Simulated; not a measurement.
# SiO₂: Field gradients at the nuclei

The cell is a COD entry (perhaps calculated rather than measured), its atoms then relaxed with PBE in this cell.

```
Si O
1.0
    -5.10850    3.97895    2.47825
     5.10850   -3.97895    2.47825
     5.10850    3.97895   -2.47825
Si O
4 8
Direct
  0.85778 0.60261 0.46078
  0.14183 0.39700 0.53922
  0.85778 0.89700 0.75517
  0.14183 0.10261 0.24483
  0.87583 0.76539 0.27173
  0.49366 0.60410 0.72827
  0.87583 0.10410 0.61044
  0.49366 0.26539 0.38956
  0.97735 0.79563 0.68173
  0.11390 0.29563 0.31827
  0.09069 0.59069 0.50000
  0.09069 0.09069 0.00000
```

Atom numbers follow the list; atoms alike are taken as one site, whose name carries the number of the first.

Computed with an electronic-structure code: DFT, r2SCAN, plane waves and PAW, scalar-relativistic, 500 eV cutoff, Γ-centred 5×5×5 k-points, Fermi–Dirac smearing 0.02 eV.

Conventions: |V_zz| ≥ |V_yy| ≥ |V_xx|, η = (V_xx − V_yy)/V_zz, C_Q = eQV_zz/h. Directions are in the Cartesian axes of the cell vectors above, for the atom listed; none is given where the gradient is under 0.02 or η is above 0.95.

Q: Give the quadrupolar parameters of the distinct sites.

A: 

```
site  first atom                 first shell  V_zz (10²¹ V/m²)     η  direction of V_zz (x, y, z)
  Si           1          4 O at 1.61–1.63 Å             -0.64  0.75             0.87 -0.46 -0.16
  O5           5  2 Si at 1.63 Å, angle 136°              8.76  0.32             -0.01 -0.56 0.83
  O9           9  2 Si at 1.63 Å, angle 135°              8.50  0.35               1.00 0.00 0.00
 O11          11  2 Si at 1.61 Å, angle 147°              9.40  0.18              -0.69 0.73 0.00
```

At O5, O9 and O11 V_zz runs parallel to the line that joins its two neighbours (within 1°) in each case.

The largest force is 0.4 eV/Å, so the atoms aren't at the calculated equilibrium and relaxing them would move these values.

The run took 59 s of wall time (59 s of CPU time) and 1.1 GiB at its peak, on 1 thread of Arm Neoverse V2 (aarch64; 8 cores open to the job, memory cap 2.5 GiB, no GPU), a shared host with a load of 0.6 a core.
